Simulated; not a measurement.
Method: DFT PBE, scalar-relativistic, plane waves, PAW. Settings: cutoff 420 eV, Γ-centred meshes spaced at most about 0.3 Å⁻¹, and about 0.25 Å⁻¹ or finer for metals (2π included), Gaussian smearing. Spin is collinear in cells that carry moments; the others ran without spin or lost their moments.

Each guess is relaxed in cell and atoms at zero pressure, on a coarse mesh first where it starts far from rest and then on a converged one. The steps can't lower the symmetry of the start, but it can rise. Energies are static (0 K, no zero-point motion).

Two unrelaxed guesses for TiW2C3:

Guess 1.

```
Ti W C
1.0
     5.63610    0.00000    0.00000
    -2.81805    4.88101    0.00000
     0.00000    0.00000    3.17575
Ti W C
1 2 3
Direct
  0.00000 0.00000 0.00000
  0.66667 0.33333 0.00000
  0.33333 0.66667 0.00000
  0.00000 0.66667 0.50000
  0.66667 0.00000 0.50000
  0.33333 0.33333 0.50000
```

Guess 2.

```
Ti W C
1.0
     3.25401    0.00000    0.00000
    -1.62700    2.81805    0.00000
     0.00000    0.00000    9.52725
Ti W C
1 2 3
Cartesian
  0.0000 0.0000 0.0000
  0.0000 0.0000 6.3515
  0.0000 0.0000 3.1757
  1.6270 0.9393 7.9393
  1.6270 0.9393 1.5879
  1.6270 0.9393 4.7636
```

Problem. Do they relax into the same structure? If not, which is lower?

Solution. No. Guess 2 ends lower, by 68 meV/atom. Guess 1: P-62m at 14.6 Å³/atom → P-62m at 10.6 Å³/atom; Guess 2: P-6m2 at 14.6 Å³/atom → P-6m2 at 10.6 Å³/atom. Counting C atoms around Ti and W (those within 1.25 times the shortest such distance or 1.15 times the sum of covalent radii), the end of guess 1 and the end of guess 2 both have Ti 6, W 6. End of guess 1. Conventional cell: a = 5.107 Å, c = 2.815 Å. Ti is surrounded by 6 C at 2.25 Å, 2 Ti at 2.82 Å and 6 W at 2.95 Å; W is surrounded by 6 C at 2.19 Å, 5 W at 2.82–2.95 Å and 3 Ti at 2.95 Å; C has 4 W at 2.19 Å and 2 Ti at 2.25 Å. End of guess 2. Conventional cell: a = 2.948 Å, c = 8.448 Å. Ti is surrounded by 6 C at 2.24 Å, 2 W at 2.80 Å and 6 Ti at 2.95 Å; around W lie 6 C at 2.17–2.22 Å, 1 Ti at 2.80 Å and 7 W at 2.85–2.95 Å; around C on a site of symmetry 3m lie 3 W at 2.17 Å and 3 Ti at 2.24 Å; 1 more site not described.

Ends held by symmetry can be saddle points. Neither end is the lowest form computed: that has Ti and W ordered on rock salt sites, space group P-3m1 (No. 164) and lies 33 meV/atom below the better end. Spin–orbit coupling, which can matter for W, is left out. Another magnetic order may lie lower. Some candidate types were left out of the draw beforehand, so a known form may be missing.
